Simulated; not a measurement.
**ScAs (rocksalt): zero-pressure volume and bulk modulus with r²SCAN**

One table from this session's results is given with a row withheld; the runs are named, their logs left out.

Method: DFT r²SCAN, scalar-relativistic, plane waves, PAW.

### The starting structure

Symmetry: Fm-3m, No. 225, cubic system. The conventional cell has a = 5.487 Å, b = 5.487 Å, c = 5.487 Å, α = 90.00°, β = 90.00°, γ = 90.00°. Sc (site symmetry m-3m) has 6 As at 2.74 Å in its first shell of neighbours. Around As (site symmetry m-3m) lie 6 Sc at 2.74 Å.

As a file:

```
CELL_PARAMETERS angstrom
0.00000 2.74350 2.74350
2.74350 0.00000 2.74350
2.74350 2.74350 0.00000
ATOMIC_POSITIONS crystal
Sc 0.50000 0.50000 0.50000
As 0.00000 0.00000 0.00000
```

An earlier run at PBE left this cell at 20.650 Å³/atom and -0.12 GPa (8×8×8 mesh), no gap.

Set-up of the first run:

The input, input.yaml:

```yaml
crystal:
  lattice:
    - [0.0, 2.7435020133, 2.7435020133]
    - [2.7435020133, 0.0, 2.7435020133]
    - [2.7435020133, 2.7435020133, 0.0]
  atoms:
    - { symbol: Sc, position: [0.5, 0.5, 0.5] }
    - { symbol: As, position: [0.0, 0.0, 0.0] }
basis:
  ecutwfc: 500
  ecutrho_ratio: 4
kpoints:
  mp_grid: { grid: [8, 8, 8] }
hamiltonian:
  xc: r2scan
scf:
  occupations: { method: gaussian, width: 0.05 }
output:
  forces: true
  stress: true
  eigenvalues: true
```

Run with:

```sh
$ dft run input.yaml --threads 4 --pin off --max-ram 8192MiB --backend cpu --events-out ev --progress --plain --runs-dir out
```

Among the steps run: At the given cell; Stepping to 20.562 Å³/atom; Stepping to 20.504 Å³/atom; Volume × 0.98 of the new zero; Volume × 1.02 of the new zero; Volume × 0.96 of the new zero; Volume × 1.04 of the new zero.

One of the session's tables, all rows but one given; the rest of the session is left out.

It belongs to the step «Energy and pressure against volume». 

| volume (Å³/atom) | energy (meV/atom) | pressure (GPa) |
| --- | --- | --- |
| 19.684 | 10.07 | 4.08 |
| 20.094 | ? | ? |
| 20.504 | 0.00 | 0.00 |
| 20.914 | 2.29 | -1.73 |
| 21.324 | 8.75 | -3.28 |

Estimate the missing values for volume (Å³/atom) = 20.094.

Worked estimate for «energy (meV/atom)». A straight line through the neighbours (19.684, 10.07) and (20.504, 0.00) gives 10.07 + (0.00 − 10.07) × (20.094 − 19.684) / (20.504 − 19.684) = 5.04; a parabola fitted to 3 rows on both sides gives 2.59.

The run gave: energy (meV/atom): 2.43; pressure (GPa): 1.94. In «energy (meV/atom)» the line misses by +2.61 and the parabola by +0.16.

Wall times with 2 atoms in the input, where recorded: PBE single point, 0.49 s; r2SCAN single point (7 runs), 1 to 1.3 s each. They ran on 4 threads of Arm Neoverse V1. Each time covers all that its run computed. The hosts were shared with other jobs. The program was a development build.
